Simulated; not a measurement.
# TaS2: the cost of one run

Computed with an electronic-structure code (DFT PBE, scalar-relativistic, plane waves, PAW, unless a step's input says otherwise).

## 1. Starting point

The structure is trigonal, space group P-3m1 (No. 164). Conventional cell: a = 3.350 Å, b = 3.350 Å, c = 5.860 Å, α = 90.00°, β = 90.00°, γ = 120.00°. Ta (site symmetry -3m) has 6 S at 2.43 Å as nearest neighbours. S (site symmetry 3m) has 3 Ta at 2.43 Å as nearest neighbours.

Coordinates:

```
CELL_PARAMETERS angstrom
3.35000 0.00000 0.00000
-1.67500 2.90119 0.00000
0.00000 0.00000 5.86000
ATOMIC_POSITIONS crystal
Ta 0.00000 0.00000 0.00000
S 0.33333 0.66667 0.25000
S 0.66667 0.33333 0.75000
```

The structure comes from the Crystallography Open Database.

## 2. Ground state at the listed geometry

input.yaml reads:

```yaml
crystal:
  lattice:
    - [3.35, 0.0, 0.0]
    - [-1.675, 2.9011851027, 0.0]
    - [0.0, 0.0, 5.86]
  atoms:
    - { symbol: Ta, position: [0.0, 0.0, 0.0] }
    - { symbol: S, position: [0.3333333333, 0.6666666667, 0.25] }
    - { symbol: S, position: [0.6666666667, 0.3333333333, 0.75] }
basis:
  ecutwfc: 420
  fft_grid_basis: typed
kpoints:
  mp_grid: { grid: [12, 12, 6] }
hamiltonian:
  xc: pbe
scf:
  occupations: { method: gaussian, width: 0.05 }
output:
  forces: true
  stress: true
  eigenvalues: true
  bader: true
  write_density: true
  volumetric_format: npy
  elf: true
```

The run is started by

```sh
$ dft run input.yaml --threads 1 --pin off --max-ram 2560MiB --backend cpu --events-out ev --progress --plain --runs-dir out
```

**Question.** How long does this run take on 1 thread of AMD EPYC 7R43 (Zen 3), shared host, and how much memory does it need?

About 56 s, with a peak of 0.43 GiB.
